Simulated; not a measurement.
Method: DFT PBE, scalar-relativistic, plane waves, PAW. All cells share a 420 eV cutoff and Γ-centred k meshes spaced at most about 0.3 Å⁻¹ (2π included). No spin polarisation.

Temperature and zero-point effects are left out.

Two forms of Cd3SeS2 were relaxed alike.

A.

```
CELL_PARAMETERS angstrom
4.25682 0.00000 0.00000
-2.12841 3.68651 0.00000
0.00000 0.00000 20.82390
ATOMIC_POSITIONS crystal
Cd 0.66667 0.33333 0.00702
Cd 0.66667 0.33333 0.33078
Cd 0.66667 0.33333 0.66901
Cd 0.00000 0.00000 0.16880
Cd 0.00000 0.00000 0.49279
Cd 0.00000 0.00000 0.83082
Se 0.00000 0.00000 0.62174
Se 0.00000 0.00000 0.95976
S 0.66667 0.33333 0.13030
S 0.66667 0.33333 0.45434
S 0.66667 0.33333 0.79230
S 0.00000 0.00000 0.29234
```

B.

```
CELL_PARAMETERS angstrom
4.25752 0.00000 0.00000
-2.12876 3.68712 0.00000
0.00000 0.00000 20.81883
ATOMIC_POSITIONS crystal
Cd 0.33333 0.66667 0.00167
Cd 0.33333 0.66667 0.33942
Cd 0.33333 0.66667 0.66344
Cd 0.66667 0.33333 0.17762
Cd 0.66667 0.33333 0.50142
Cd 0.66667 0.33333 0.82547
Se 0.33333 0.66667 0.13034
Se 0.66667 0.33333 0.95451
S 0.33333 0.66667 0.46303
S 0.33333 0.66667 0.78708
S 0.66667 0.33333 0.30095
S 0.66667 0.33333 0.62504
```

Question: Which arrangement of the elements on these sites is preferred, and by what margin?

Answer: They are level within the accuracy (under 1 meV/atom apart). The two share one framework of sites and differ in which element sits where. A has Se and S ordered on wurtzite sites, space group P3m1 (No. 156), 27.2 Å³/atom and a gap of 0.71 eV on its mesh; B has Se and S ordered on wurtzite sites, space group P3m1 (No. 156), 27.2 Å³/atom and a gap of 0.65 eV. Counting S or Se atoms around Cd (for each partner element, those within 1.25 times its shortest distance or 1.15 times the sum of covalent radii, where it is the nearest in units of that sum or under 1.3), A and B both have Cd 4. Both come from invented guesses. Shaken at random and relaxed again, B came back.

Kohn–Sham gaps at this level usually fall short of measured ones.
